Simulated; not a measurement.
Method: DFT PBE, scalar-relativistic, plane waves, PAW. Settings: cutoff 420 eV, Γ-centred meshes spaced at most about 0.3 Å⁻¹, and about 0.25 Å⁻¹ or finer for metals (2π included), Gaussian smearing. Cells run with spin keep no moment; the others have no spin polarisation.

Temperature and zero-point effects are left out.

Question: Order these relaxed structures of Cu₂PbS₄ by energy, lowest first, with the energy over the lowest of them.
A.

```
Cu Pb S
1.0
     3.80434    0.00000    0.00000
    -1.90217    3.29465    0.00000
     0.00000    0.00000   12.37878
Cu Pb S
2 1 4
Cartesian
  1.9022 1.0982 2.2461
  0.0000 2.1964 10.1327
  0.0000 0.0000 6.1894
  0.0000 2.1964 7.8629
  1.9022 1.0982 4.5159
  0.0000 2.1964 1.7111
  1.9022 1.0982 10.6677
```

B.

```
Cu Pb S
1.0
     2.33541   -7.44842    0.00000
     2.33541    7.44842    0.00000
     0.00000    0.00000    4.15812
Cu Pb S
2 1 4
Direct
  0.69042 0.30957 0.50000
  0.30957 0.69042 0.50000
  0.00000 0.00000 0.00000
  0.14993 0.85007 0.50000
  0.37172 0.62828 0.00000
  0.85007 0.14993 0.50000
  0.62828 0.37172 0.00000
```

C.

```
Cu Pb S
1.0
     0.00000    5.25245    5.25245
     5.25245    0.00000    5.25245
     5.25245    5.25245    0.00000
Cu Pb S
4 2 8
Direct
  0.12500 0.12500 0.12500
  0.62500 0.12500 0.12500
  0.12500 0.12500 0.62500
  0.12500 0.62500 0.12500
  0.75000 0.75000 0.75000
  0.50000 0.50000 0.50000
  0.35551 0.93348 0.35551
  0.93348 0.35551 0.35551
  0.89449 0.31652 0.89449
  0.35551 0.35551 0.93348
  0.31652 0.89449 0.89449
  0.89449 0.89449 0.31652
  0.89449 0.89449 0.89449
  0.35551 0.35551 0.35551
```

Answer: C (0 meV/atom), A (18 meV/atom), B (43 meV/atom). Forms: C spinel type, Fd-3m; A P-3m1; B Cmmm. Counting S atoms around Cu and Pb (those within 1.25 times the shortest such distance or 1.15 times the sum of covalent radii, 1.27 where that leaves under three; the shortest distance is added where it exceeds 1.18 times the sum of covalent radii): C has Cu 6, Pb 4; A has Cu 4, Pb 6; B has Cu 5, Pb 8 from 3.0 Å. All come from invented guesses. The lowest form computed isn't among them: it has space group P-42m (No. 111), 22.3 Å³/atom and lies 17 meV/atom below the best shown.

For metals, differences of a few meV/atom aren't resolved. Weakly bound directions are ill-defined at this level, which has no dispersion term (P-3m1), and this can change margins and order among such cells. These runs have no spin–orbit coupling, which can matter for Pb. No Hubbard U is applied to the 3d shell of Cu. Cells relaxed within their symmetry can be saddle points. Some structure types and database cells were kept out of the candidates from the start, so a known form may be missing.
